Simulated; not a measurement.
Computed with DFT PBE, scalar-relativistic, plane waves, PAW. All cells share a 420 eV cutoff and Γ-centred k meshes spaced at most about 0.3 Å⁻¹ (2π included). No spin polarisation.

All energies are static (0 K, no zero-point motion).

Compare these two cells of Cs3InO2, each relaxed at this level.

A.

Space group Pmm2 (No. 25). a = 3.642 Å, b = 6.662 Å, c = 8.482 Å, α = 90.00°, β = 90.00°, γ = 90.00°
```json
{"atom": "Cs", "site": "1d", "symmetry": "mm2", "x": "0.5000", "y": "0.5000", "z": "0.8499"}
{"atom": "Cs", "site": "1d", "symmetry": "mm2", "x": "0.5000", "y": "0.5000", "z": "0.3765"}
{"atom": "Cs", "site": "1c", "symmetry": "mm2", "x": "0.5000", "y": "0.0000", "z": "0.6460"}
{"atom": "In", "site": "1c", "symmetry": "mm2", "x": "0.5000", "y": "0.0000", "z": "0.0876"}
{"atom": "O", "site": "1a", "symmetry": "mm2", "x": "0.0000", "y": "0.0000", "z": "0.9304"}
{"atom": "O", "site": "1b", "symmetry": "mm2", "x": "0.0000", "y": "0.5000", "z": "0.6096"}
```

B.

Space group P4mm (No. 99). a = 5.577 Å, b = 5.577 Å, c = 6.888 Å, α = 90.00°, β = 90.00°, γ = 90.00°
```
atom  site  symmetry       x       y       z
  Cs    1b       4mm  0.5000  0.5000  0.1461
  Cs    2c      2mm.  0.0000  0.5000  0.6792
  In    1a       4mm  0.0000  0.0000  0.2264
   O    1b       4mm  0.5000  0.5000  0.5163
   O    1a       4mm  0.0000  0.0000  0.9375
```

Task: Which form is favoured at zero pressure, and by what margin per atom?

Result: A is lower, by 26 meV/atom. A has space group Pmm2 (No. 25), 34.3 Å³/atom and a gap of 1.03 eV on its mesh; B has space group P4mm (No. 99), 35.7 Å³/atom and a gap of 0.30 eV. Counting O atoms around Cs and In (those within 1.25 times the shortest such distance or 1.15 times the sum of covalent radii; a plus sign parts nearer from farther groups; a slash parts the counts of unlike sites), A has Cs 2, In 2 and B has Cs 1/2+2, In 1. The denser one is the lower, and pressure would at first widen the difference. In A, Cs on its first site has 2 O at 2.73 Å, 4 Cs at 3.64–3.75 Å, 4 O at 3.86 Å, 2 In at 3.89 Å, 1 Cs at 4.02 Å, 1 Cs at 4.47 Å, 6 Cs at 5.23–5.42 Å and 4 In at 5.33 Å; around In lie 2 O at 2.26 Å, 2 In at 3.64 Å, 3 Cs at 3.74–3.89 Å and 2 Cs at 4.14 Å; around O on its first site lie 2 In at 2.26 Å and 2 Cs at 3.02 Å; 3 more sites not described. In B, Cs on a site of symmetry 4mm is surrounded by 1 O at 2.55 Å, 4 In at 3.98 Å, 5 O at 4.20–4.34 Å, 4 Cs at 4.26 Å and 4 Cs at 4.61 Å; In is surrounded by 1 O at 1.99 Å and 8 Cs at 3.98–4.18 Å; around O on its first site lie 1 Cs at 2.55 Å and 4 Cs at 3.01 Å; 2 more sites not described. Both come from invented guesses. The lowest form computed isn't among them: it has space group Pm (No. 6), 35.3 Å³/atom and lies 83 meV/atom below the best shown.

Kohn–Sham gaps at this level usually fall short of measured ones. Cells relaxed within their symmetry can be saddle points. Some structure types and database cells were kept out of the candidates from the start, so a known form may be missing.
